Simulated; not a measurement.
Theory: DFT PBE, scalar-relativistic, plane waves, PAW. Cutoff 420 eV, Γ-centred meshes of about 0.25 Å⁻¹ or finer for metals and 0.3 Å⁻¹ for insulators (2π included), Gaussian smearing. No spin polarisation.

These relaxed cells of In2GaAs3 both derive from the zinc-blende structure, more or less distorted, and differ in how In and Ga are arranged on its sites.

Cell 1.

```
CELL_PARAMETERS angstrom
4.27242 0.00000 0.00000
-2.13621 3.70002 0.00000
0.00000 0.00000 10.49388
ATOMIC_POSITIONS crystal
In 0.33333 0.66667 0.32800
In 0.66667 0.33333 0.67312
Ga 0.00000 0.00000 0.00058
As 0.00000 0.00000 0.23764
As 0.66667 0.33333 0.92851
As 0.33333 0.66667 0.58216
```

Cell 2.

```
CELL_PARAMETERS angstrom
-2.13148 6.40063 3.02584
2.13148 -6.40063 3.02584
2.13148 6.40063 -3.02584
ATOMIC_POSITIONS crystal
In 0.66406 0.00006 0.66400
In 0.33606 0.00006 0.33600
Ga 0.99838 0.99838 0.00000
As 0.60349 0.76297 0.84051
As 0.92246 0.76297 0.15949
As 0.22555 0.72555 0.50000
```

**Question.** Which ordering is lower in energy, and by how much?

**Answer.** Cell 2 (Imm2) is lower; cell 1 (P3m1) lies 14 meV/atom higher. Cell 2, 27.5 Å³/atom, no gap on its mesh: In is surrounded by 4 As at 2.66–2.68 Å; around Ga lie 4 As at 2.49–2.54 Å; As on a site of symmetry m is surrounded by 1 Ga at 2.49 Å and 3 In at 2.66–2.68 Å; As on a site of symmetry mm2 is surrounded by 2 Ga at 2.54 Å and 2 In at 2.68 Å. Cell 1, 27.6 Å³/atom, no gap on its mesh: In on its first site has 4 As at 2.64–2.67 Å; around In on its second site lie 4 As at 2.64–2.68 Å; Ga is surrounded by 4 As at 2.49–2.58 Å; As on its first site has 1 Ga at 2.49 Å and 3 In at 2.64 Å; 2 more sites not described.

The zero gap of P3m1, Imm2 may come from the functional, which often closes small gaps. With atoms moved at random, cell 2 came back. Cell 1 had no clear such test and can be a saddle point. Other orderings may lie lower.

Timing: of two of the runs behind this (PBE cell relaxation; inputs of 6 atoms), the shorter took 3.7 min of wall time and the longer 8.9 min, on one thread of Intel Xeon at 2.7 GHz. Launch command: `dft run input.yaml --threads 1 --pin off --max-ram 2560MiB --backend cpu --events-out ev --progress --plain --runs-dir out`. The hosts were shared, so the times are rough. The program was a development build.
